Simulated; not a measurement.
Input

```yaml
crystal:
  lattice:
    - [2.7252996882, 0.0, 0.0]
    - [-1.3626498441, 2.3601787629, 0.0]
    - [0.0, 0.0, 9.1020644042]
  atoms:
    - { symbol: Pt, position: [1.0, 1.0, 0.0] }
    - { symbol: Pt, position: [1.0, 1.0, 0.5] }
    - { symbol: Pt, position: [0.3333333333, 0.6666666667, 0.25] }
    - { symbol: Pt, position: [0.6666666667, 0.3333333333, 0.75] }
hamiltonian:
  xc: revpbe
  pseudopotentials:
    kind: paw
    paw:
      Pt: "pseudopotentials/Pt.paw"
basis:
  ecutwfc: 420
  fft_grid_basis: typed
kpoints:
  mp_grid: { grid: [15, 15, 4], shift: [0, 0, 0] }
magnetization:
  spin_polarized: false
scf:
  occupations: { method: fermi_dirac, width: 0.1 }
  lower_state_search: "off"
output:
  stress: true
  write_density: true
  write_potential: true
  elf: true
  volumetric_format: npy
```

and its output:

```
Engine: dft, x86_64-unknown-linux-gnu
Pseudopotentials: kind: paw
Pseudopotential: Pt, paw, valence charge 18, recommended cutoff 420 eV (normal) 
Functional definition: revPBE
  parameter kappa = 1.245
  parameter beta = 0.06672455060314922
  exchange = pbe_x(kappa = kappa, mu = beta*pi^2/3)
  correlation = pbe_c(beta = beta)
Crystal: 4 atoms, lattice volume = 58.546 Å³
Basis set: ecut = 420 eV, 1165 PW (Γ)
Bands: 44, of which v1, the nominal top of the filled ones, is band 36 counted from 1 (35 counted from 0)
Symmetry: 24 space group operations
Space group: P63/mmc (ITA 194), of the structure as read, at distance tolerance 3.9e-5 Å
k-points: 81 of 900
Non-local potential: Pt, projectors of the file, l = 0: 3, l = 1: 2, l = 2: 2, l = 3: 1
PAW form: soft (Blöchl's): semilocal exchange-correlation on the pseudo side does not see the compensation charge
PAW frozen core: Pt, regenerated for the run's functional, and the local potential with it (the file was generated under x = pbe(κ = 0.804, μ = 0.2195149727645171), c = pbe(β = 0.06672455060314922))
PAW one-centre angular grid: Pt, 590 points (default); XC on 64 Gauss nodes
Initial density: superposition of atomic densities (neutral atoms: chi_scale 0, normalization atom), corrected by the library's trained network
Initial wavefunctions: pseudopotential atomic-orbital guess
Functional: x = revpbe(κ = 1.245, μ = 0.2195149727645171), c = pbe(β = 0.06672455060314922)
SCF iter   1: F=—  HF=-50130.930232 eV  |F-HF|=—  |Δ(HF+E_count)|=         —  Δρ=5.58e-3  dr2=8.13e-3  ethr=1.77e-3  ⟨swp⟩=6.1  Hψ=12683  notcnv=0  defer=25
SCF iter   2: F=—  HF=-50130.934096 eV  |F-HF|=—  |Δ(HF+E_count)|=   3.86e-3  Δρ=2.93e-3  dr2=2.18e-3  ethr=1.13e-5  ⟨swp⟩=1.9  Hψ=5009  notcnv=0  defer=27
SCF iter   3: F=—  HF=-50130.935142 eV  |F-HF|=—  |Δ(HF+E_count)|=   1.05e-3  Δρ=3.77e-4  dr2=5.67e-5  ethr=3.02e-6  ⟨swp⟩=2.4  Hψ=4816  notcnv=0  defer=27
SCF iter   4: F=—  HF=-50130.935163 eV  |F-HF|=—  |Δ(HF+E_count)|=   2.14e-5  Δρ=6.68e-5  dr2=4.11e-6  ethr=7.87e-8  ⟨swp⟩=2.1  Hψ=4644  notcnv=0  defer=27
SCF iter   5: F=—  HF=-50130.935163 eV  |F-HF|=—  |Δ(HF+E_count)|=   1.36e-7  Δρ=1.96e-5  dr2=3.53e-7  ethr=5.71e-9  ⟨swp⟩=1.1  Hψ=3547  notcnv=0  defer=27
SCF iter   6: F=-50130.935163 eV  HF=-50130.935163 eV  |F-HF|=3.20e-10  |Δ(HF+E_count)|=   2.11e-8  Δρ=3.79e-6  dr2=5.11e-9  ethr=1.39e-10  ⟨swp⟩=10.4  Hψ=21028  notcnv=0
SCF 1 converged in 6 iterations: F = -50130.935163 eV  dr2 = 5.11e-9
SCF converged after 6 iterations
Free energy (F): -50130.935163 eV
Harris-Foulkes:  -50130.935163 eV  (|F-HF|=3.20e-10)
Internal energy: -50130.725888 eV  (E = F + TS)
E sigma→0 (E₀):  -50130.830526 eV
Entropy (-TS):   -0.209275 eV (-52.319 meV/atom)
Fermi energy:    24.422552 eV
--- Per-component energies (eV) ---
  E_band       = -450.723790
  E_kinetic    = 2559.267618
  E_local      = -5689.024756  (includes V_loc(G=0)·N_el)
  E_nonlocal   = 797.619159
  E_hartree    = 2124.829276
  E_xc         = -1051.273787
  E_vxc        = -1215.913210  (∫ρ·V_xc dr)
  E_paw        = -37855.392229  (= ΣΔE_a)
  E_vpaw       = -1152.330216  (= ΣTr[D̂ρ^β])
  E_aug_tail   = 0.000775  (compensation charges beyond the density's cutoff)
  E_ewald      = -11016.643892
  E_core_change = -0.108051  (= ΣΔE_core)
  E_smearing   = -0.209275  (= −TS)
  E_closure    = 0.000000  (closes the sum)
  Σ components = -50130.935163   (vs F -50130.935163, Δ=0.00e0)
--- Stress (GPa, compression-positive) ---
       24.305039       0.000000       0.000000
        0.000000      24.305039       0.000000
        0.000000       0.000000      23.741719
  P = ⅓ Tr σ = 24.1173 GPa (241.173 kbar)
--- Band table (eV; the first three rows and the last of 81) ---
  k-point 0: bands = ["-74.1860", "-74.1773", "-74.1514", "-74.1427", "-28.6496", "-28.4259", "-28.3806", "-28.2553", "-28.2553", "-28.2282", "-28.2282", "-28.2141", "-28.2141", "-28.1867", "-28.1867", "-28.1501", "13.8562", "15.8553", "15.8591", "16.6893", "19.9886", "20.0386", "20.2328", "20.3878", "20.3878", "20.4471", "20.4471", "20.7777", "20.7777", "20.8865", "20.8865", "22.3183", "22.3183", "22.9668", "22.9668", "23.4462", "23.4462", "23.6198", "24.2827", "24.2827", "30.1544", "37.1909", "37.8267", "38.8387"]
  k-point 1: bands = ["-74.1849", "-74.1789", "-74.1498", "-74.1438", "-28.6312", "-28.5006", "-28.3049", "-28.2529", "-28.2529", "-28.2358", "-28.2358", "-28.2065", "-28.2065", "-28.1892", "-28.1892", "-28.1695", "14.0121", "15.1282", "16.3988", "16.6863", "19.9156", "20.1744", "20.4256", "20.4256", "20.4854", "20.4854", "20.5803", "20.7265", "20.7265", "20.8228", "20.8228", "22.4098", "22.4098", "22.8430", "22.8430", "22.9572", "23.6146", "23.6146", "24.1820", "24.1820", "31.0599", "35.4242", "38.4087", "39.0456"]
  k-point 2: bands = ["-74.1822", "-74.1822", "-74.1465", "-74.1465", "-28.5789", "-28.5789", "-28.2459", "-28.2459", "-28.2459", "-28.2459", "-28.2242", "-28.2242", "-28.1963", "-28.1963", "-28.1963", "-28.1963", "14.4599", "14.4599", "16.6339", "16.6339", "20.0337", "20.0337", "20.5064", "20.5064", "20.5064", "20.5064", "20.7052", "20.7052", "20.7052", "20.7052", "21.6766", "21.6766", "22.6195", "22.6195", "22.6195", "22.6195", "23.9221", "23.9221", "23.9221", "23.9221", "33.0811", "33.0811", "38.9528", "38.9528"]
  k-point 80: bands = ["-74.1449", "-74.1449", "-74.1190", "-74.1190", "-28.5979", "-28.5979", "-28.5728", "-28.5728", "-28.5220", "-28.5220", "-28.5056", "-28.5056", "-28.3126", "-28.3126", "-28.2781", "-28.2781", "18.2776", "18.2776", "18.7221", "18.7221", "19.1255", "19.1255", "19.4199", "19.4199", "20.2628", "20.2628", "20.2748", "20.2748", "21.7336", "21.7336", "22.4840", "22.4840", "23.9431", "23.9431", "24.1944", "24.1944", "29.3706", "29.3706", "29.8646", "29.8646", "30.5679", "30.5679", "34.1973", "34.1973"]
```

Time and hardware: the revPBE equation of state behind this (4 atoms in its input) took 4.8 s on 2 threads (processor not recorded). The program was a development build.
